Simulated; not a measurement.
Input and output of a single-point calculation on Cd2TeSe, ordered on the wurtzite lattice with 4 atoms a cell (PBE). The cell was relaxed with r2SCAN and then strained (epitaxial -4.83 % in the xy plane, free normal strain +4.00 %), with the atoms relaxed again with r2SCAN; k points keep the names of the unstrained zone.

```yaml
crystal:
  lattice:
    - [4.2721484213, 0.0, 0.0]
    - [-2.1360742106, 3.6997890616, 0.0]
    - [0.0, 0.0, 7.6350781711]
  atoms:
    - { symbol: Se, position: [0.6666666667, 0.3333333333, -0.0061292698] }
    - { symbol: Te, position: [0.3333333333, 0.6666666667, 0.4871761099] }
    - { symbol: Cd, position: [0.6666666667, 0.3333333333, 0.6498342412] }
    - { symbol: Cd, position: [0.3333333333, 0.6666666667, 0.1191189187] }
kpoints:
  mp_grid: { grid: [6, 6, 4] }
  band_path:
    path:
      - [0.0, 0.0, 0.0]
      - [0.5, 0.0, 0.0]
      - [0.3333333333, 0.3333333333, 0.0]
      - [0.0, 0.0, 0.5]
      - [0.5, 0.0, 0.5]
      - [0.3333333333, 0.3333333333, 0.5]
    npoints: 1
hamiltonian:
  xc: pbe
scf:
  occupations: { method: fermi_dirac, width: 0.02 }
  n_extra_bands: 5
output:
  forces: true
  stress: true
  eigenvalues: true
```

Some lines of the output have been replaced by numbered gaps.
```
scf.n_extra_bands = 5 over 36 filled bands (N_el = 72.0): the run solves 41 bands
Pseudopotential: Se, paw, valence charge 16, recommended cutoff 420 eV (normal)
Pseudopotential: Te, paw, valence charge 16, recommended cutoff 420 eV (normal)
Pseudopotential: Cd, paw, valence charge 20, recommended cutoff 420 eV (normal)
Functional definition: PBE
Crystal: 4 atoms, lattice volume = 120.680 Å³
Basis set: ecut = 420 eV, 2371 PW (Γ)
[1]
SCF converged after 8 iterations
Free energy (F): -28959.842003 eV
Internal energy: -28959.841389 eV  (E = F + TS)
E sigma→0 (E₀):  -28959.841696 eV
Entropy (-TS):   -0.000614 eV (-0.153 meV/atom)
[2]
--- Per-component energies (eV) ---
  E_band       = -1655.385303
  E_kinetic    = 1310.702833
  E_local      = -11707.140477
  E_nonlocal   = -839.028891
  E_hartree    = 5734.148857
  E_xc         = -582.821255
  E_vxc        = -646.738071
  E_paw        = -14740.416181
  E_vpaw       = -1241.480017
  E_ewald      = -8135.285504
  E_smearing   = -0.000614
--- Forces (eV/Å), atoms counted from 1 ---
[3]
--- Stress (GPa, compression-positive) ---
[4]
--- Band table (eV; the first three rows and the last of 24) ---
[5]
```

The rows of the band table are 0: (0, 0, 0) = Γ, 1: (0, 0, 1/4), 2: (0, 0, -1/2) = A, 23: (1/3, 1/3, -1/2) = H.

Q: What stood in the gaps? They hold the Fermi energy and the band table, the forces, the stress, the symmetry found.

A:
```
[1]
Symmetry: 6 space group operations
Space group: P3m1 (ITA 156)
[2]
Fermi energy:    8.378124 eV
[3]
  atom   1  Se      0.00000      0.00000      0.00495
  atom   2  Te      0.00000      0.00000    -0.02535
  atom   3  Cd      0.00000      0.00000      0.01628
  atom   4  Cd      0.00000      0.00000      0.00410
[4]
        5.104199       0.000000       0.000000
        0.000000       5.104199       0.000000
        0.000000       0.000000       1.501945
  P = ⅓ Tr σ = 3.9034 GPa (39.034 kbar)
[5]
  k-point 0: bands = […, 3.1039, 7.0919, 7.0919, 7.4156, 8.3596, 8.3596, 8.3668, 10.7334, 12.8959, 13.4479, …]
  k-point 1: bands = […, 3.5833, 6.2105, 7.1327, 7.1327, 8.2974, 8.2974, 9.3679, 10.8672, 12.7412, 13.5623, …]
  k-point 2: bands = […, 4.7181, 4.7625, 7.1777, 7.1777, 8.2313, 8.2313, 9.9053, 11.0912, 12.7806, 13.7060, …]
  k-point 23: bands = […, 3.5599, 3.8288, 5.1496, 5.6369, 6.2118, 6.6433, 10.7200, 10.9796, 12.4595, 13.1543, …]
```
Only the leading digits can be foreseen; the rest is this run's record.

Command: `dft run input.yaml --threads 4 --pin off --max-ram 3686MiB --backend cpu --events-out ev --progress --plain --runs-dir out`.

Note: simulated data, non-magnetic, for a generated structure that need not be the stable one.

Spin-orbit coupling is left out, which matters wherever the heavy atoms make up the band edges.

The PBE single point behind this (4 atoms in its input) took 4.6 s of wall time on 4 threads (processor not recorded). The program was a development build.
